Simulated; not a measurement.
Run, K2ZrB2O5

The input, for the program (plane waves, PAW):

```yaml
crystal:
  lattice:
    - [2.710582, 4.551408, -0.117156]
    - [-2.497261, 4.428247, -0.021509]
    - [-0.176825, -3.081707, 5.823161]
  atoms:
    - { symbol: Zr, position: [0.988128, 0.995661, 0.979353] }
    - { symbol: K, position: [0.218967, 0.20052, 0.637553] }
    - { symbol: K, position: [0.79644, 0.77386, 0.36405] }
    - { symbol: B, position: [0.406535, 0.41031, 0.22264] }
    - { symbol: B, position: [0.586696, 0.599097, 0.784389] }
    - { symbol: O, position: [0.258986, 0.249859, 0.223553] }
    - { symbol: O, position: [0.693577, 0.246708, 0.209328] }
    - { symbol: O, position: [0.241579, 0.712208, 0.21013] }
    - { symbol: O, position: [0.290851, 0.744829, 0.788065] }
    - { symbol: O, position: [0.746819, 0.735173, 0.782494] }
kpoints:
  mp_grid: { grid: [4, 4, 3], shift: [0.0, 0.0, 0.0] }
magnetization:
  spin_polarized: false
scf:
  occupations: { method: fermi_dirac }
  lower_state_search: "off"
  max_iter: 200
hamiltonian:
  pseudopotentials: { kind: paw }
  xc: pbe
basis:
  ecutwfc: 420
  fft_grid_basis: typed
output:
  forces: true
  stress: true
  eigenvalues: true
  populations: true
  elf: true
  write_potential: true
  volumetric_format: npy
  dos:
    e_range: [-12, 8]
    de: 0.05
    projected: { site_lists: { B: [B], K: [K], O: [O], Zr: [Zr] } }
checkpoint:
  read: saved_state
```

The run starts from an earlier solution of this cell. 

Excerpt of what it printed:

```
Pseudopotentials: kind: paw
Pseudopotential: Zr, paw, valence charge 12, recommended cutoff 420 eV (normal), Zr.paw
Pseudopotential: K, paw, valence charge 9, recommended cutoff 420 eV (normal), K.paw
Pseudopotential: B, paw, valence charge 3, recommended cutoff 420 eV (normal), B.paw
Pseudopotential: O, paw, valence charge 6, recommended cutoff 420 eV (normal), O.paw
Functional definition: PBE
  exchange = pbe_x(kappa = kappa, mu = beta*pi^2/3)
  correlation = pbe_c(beta = beta)
Crystal: 10 atoms, lattice volume = 134.927 Å³
Basis set: ecut = 420 eV, 2641 PW (Γ), exchange–correlation on 72×72×90 points (8 copies of the dense FFT grid, shifted against one another)
Bands: 43, of which v1, the nominal top of the filled ones, is band 33 counted from 1 (32 counted from 0)
Symmetry: 1 space group operations
Space group: P1 (ITA 1), of the structure as read, at distance tolerance 5.1e-5 Å
k-points: 26 of 48 (time reversal used)
Initial density: read from a saved state, or passed on in memory by an earlier SCF of this step, an earlier step, the calling program or the single point that the run made first
Functional: x = pbe(κ = 0.804, μ = 0.2195), c = pbe(β = 0.0667)
SCF iter   1: F=—  Δρ=7.09e-4  dr2=1.11e-4
SCF iter   2: F=—  Δρ=3.64e-4  dr2=2.65e-5
SCF iter   3: F=—  Δρ=1.05e-4  dr2=7.86e-6
SCF iter   4: F=—  Δρ=1.89e-5  dr2=3.73e-7
SCF iter   5: F=-10417.9527 eV  Δρ=7.37e-6  dr2=3.63e-8
Free energy (F): -10417.9527 eV
Harris-Foulkes:  -10417.9527 eV  (|F-HF|=1.25e-7)
Internal energy: -10417.9522 eV  (E = F + TS)
E sigma→0 (E₀):  -10417.9525 eV
Entropy (-TS):   -0.0005 eV (-0.052 meV/atom)
Fermi energy:    8.6226 eV
--- Per-component energies (eV) ---
  E_band       = -390.0040
  E_kinetic    = 1827.4014
  E_local      = -3930.0097  (includes V_loc(G=0)·N_el)
  E_nonlocal   = 366.7671
  E_hartree    = 1370.4129
  E_xc         = -867.9095
  E_vxc        = -1071.1172  (∫ρ·V_xc dr)
  E_paw        = -5467.0842  (= ΣΔE_a)
  E_vpaw       = -323.8874  (= ΣTr[D̂ρ^β])
  E_aug_tail   = 0.0126  (compensation charges beyond the density's cutoff)
  E_ewald      = -3717.5429
  E_smearing   = -0.0005  (= −TS)
--- Forces (eV/Å), atoms counted from 1 ---
  atom   1  Zr    -0.6964     1.1925     2.6553
  atom   2  K     -0.3493     0.1474    -0.4114
  atom   3  K     -0.1431     0.0514    -0.2818
  atom   4  B      0.2342    -1.3955    -0.7911
  atom   5  B      2.1523    -2.1915     0.5374
  atom   6  O     -0.2976    -0.6956    -0.1981
  atom   7  O      1.2120     1.3295    -0.4620
  atom   8  O     -0.7104     0.7434     0.2820
  atom   9  O     -0.7012     0.3950    -0.3060
  atom  10  O     -0.7005     0.4232    -1.0244
--- Stress (GPa, compression-positive) ---
        5.3123      -1.1957       0.5641
       -1.1957      10.3615       1.9154
        0.5641       1.9154       2.9688
  P = ⅓ Tr σ = 6.2142 GPa (62.142 kbar)
```

Origin: a cell with a point defect, so it need not be a known compound. Caveats: atoms or cell far from equilibrium.

The run behind this (10 atoms in its input) took 13 s of wall time on 2 threads (processor not recorded). The program was a development build.
